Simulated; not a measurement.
Li$_{3}$Ge$_{4}$N (P3m1) at 2 levels of theory

One geometry, relaxed with PBE; plane waves with PAW potentials, scalar-relativistic. No spin polarisation. Gaps are the least over mesh and band path; pressure is positive in compression.

```yaml
crystal:
  lattice:
    - [3.96729, 0.00000, 0.00000]
    - [-1.98364, 3.43577, 0.00000]
    - [0.00000, 0.00000, 9.72870]
  atoms:
    - { symbol: Li, position: [0.00000, 0.00000, 0.17557] }
    - { symbol: Li, position: [0.33333, 0.66667, 0.03070] }
    - { symbol: Li, position: [0.66667, 0.33333, 0.95821] }
    - { symbol: Ge, position: [0.00000, 0.00000, 0.78289] }
    - { symbol: Ge, position: [0.33333, 0.66667, 0.32618] }
    - { symbol: Ge, position: [0.66667, 0.33333, 0.42767] }
    - { symbol: Ge, position: [0.66667, 0.33333, 0.68363] }
    - { symbol: N, position: [0.00000, 0.00000, 0.98015] }
```

| level | cutoff (eV) | k mesh | gap (eV) | pressure (GPa) |
| --- | --- | --- | --- | --- |
| PBE | 420 | 12×12×4 | 0.26 | 0.0 |

Question: What comes out on the same cell with r2SCAN?

Answer:
| level | cutoff (eV) | k mesh | gap (eV) | pressure (GPa) |
| --- | --- | --- | --- | --- |
| r2SCAN | 500 | 12×12×4 | 0.54 | -2.3 |

The structure comes from a proposed guess; another structure or a mixture of phases may lie lower.

Wall-clock times with 8 atoms in the input, where recorded: PBE cell relaxation (2 runs), 67 s to 3.8 min each; PBE single point, 3.8 min; r2SCAN single point, 5.9 min. They ran on one thread of Intel Xeon at 2.7 GHz. This isn't a like-for-like benchmark. The hosts were shared, so the times are rough. The program was a development build.
